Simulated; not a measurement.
Input and command of a calculation (plane waves; scalar-relativistic PAW potentials unless the input names others):

```yaml
crystal:
  lattice:
    - [5.2780450051, 0.0, 0.0]
    - [0.0, 5.2780450051, 0.0]
    - [0.0, 0.0, 5.2780450051]
  atoms:
    - { symbol: Mn, position: [0.0, 0.5, 0.5], spin: 2.25 }
    - { symbol: Mn, position: [0.0, 0.5, 0.0], spin: 2.25 }
    - { symbol: Mn, position: [0.5, 0.0, 0.5], spin: 2.25 }
    - { symbol: Mn, position: [0.0, 0.0, 0.5], spin: 2.25 }
    - { symbol: Mn, position: [0.5, 0.0, 0.0], spin: 2.25 }
    - { symbol: Mn, position: [0.5, 0.5, 0.0], spin: 2.25 }
    - { symbol: P, position: [0.25, 0.25, 0.25] }
    - { symbol: P, position: [0.25, 0.75, 0.75] }
    - { symbol: P, position: [0.75, 0.75, 0.25] }
    - { symbol: P, position: [0.75, 0.25, 0.75] }
basis:
  ecutwfc: 420
kpoints:
  mp_grid: { grid: [8, 8, 8] }
hamiltonian:
  xc: scan0x
scf:
  occupations: { method: gaussian, width: 0.1 }
  max_iter: 100
output:
  forces: true
  eigenvalues: true
  stress: true
magnetization:
  spin_polarized: true
```

```bash
dft run input.yaml --threads 1 --pin off --max-ram 2560MiB --backend cpu --events-out ev --progress --plain --runs-dir out
```

**Question.** What is wrong with this input?

**Answer.** The program refuses it, because of an unknown functional (hamiltonian.xc: "pbe" → "scan0x"). With the sound run's settings it is accepted.

Abridged log:
```
Error: YAML parse error: error: line 22 column 7: hamiltonian.xc: unknown variant `scan0x`, expected one of `lda`, `lda-pw`, `pw92`, `pbe`, `pbesol`, `rpbe`, `revpbe`, `blyp`, `pbe0`, `revpbe0`, `b3lyp`, `b3lyp5`, `hse06`, `wpbeh`, `hiss`, `lc_wpbe`, `cam_b3lyp`, `hf`, `r2scan`, `r2scanh`, `r2scan0`, `r2scan50`
  --> <input>:22:7
   |
20 |   mp_grid: { grid: [8, 8, 8] }
21 | hamiltonian:
22 |   xc: scan0x
   |       ^ hamiltonian.xc: unknown variant `scan0x`, expected one of `lda`, `lda-pw`, `pw92`, `pbe`, `pbesol`, `rpbe`, `revpbe`, `blyp`, `pbe0`, `revpbe0`, `b3lyp`, `b3lyp5`, `hse06`, `wpbeh`, `hiss`, `lc_wpbe`, `cam_b3lyp`, `hf`, `r2scan`, `r2scanh`, `r2scan0`, `r2scan50`
23 | scf:
24 |   occupations: { method: gaussian, width: 0.1 }
   |
```